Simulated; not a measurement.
```xyz
4
Lattice="1.3329 0.7695 4.4272 -1.3329 0.7695 4.4272 0.0000 -1.5391 4.4272" Properties=species:S:1:pos:R:3 pbc="T T T"
Co    0.0000    0.0000    0.0000
Li    0.0000    0.0000    6.6407
O     0.0000    0.0000    3.3204
O     0.0000    0.0000    9.9611
```

RPA correlation and exact exchange on PBE orbitals, hand-made PAW set at its accurate level; 4×4×4 mesh, wave cutoff 1000 eV, correlation extrapolated to infinite response cutoff from cutoffs up to 280 eV, 32 electrons, all correlated, 187 empty bands, long-wavelength term: optical limit. The band count ends below the top response cutoff.

The cell is then scaled evenly to 1.128 times this volume.

Energy change of the cell: PBE -0.359 eV (mean pressure +16.5 GPa); the Hartree-Fock expression on these orbitals +0.104 eV (mean pressure -4.8 GPa).

Q: What change follows for RPA correlation and the RPA total?

A: RPA correlation: -0.417 eV (mean pressure +19.2 GPa). The RPA total: -0.313 eV (mean pressure +14.4 GPa).

This ran on a trial build of the method. The cell is a model at fixed atoms and needn't be the relaxed known crystal. The correlation step scatters with the plane-wave count, here by about 0.06 eV. The mesh is coarse, so these steps aren't converged.
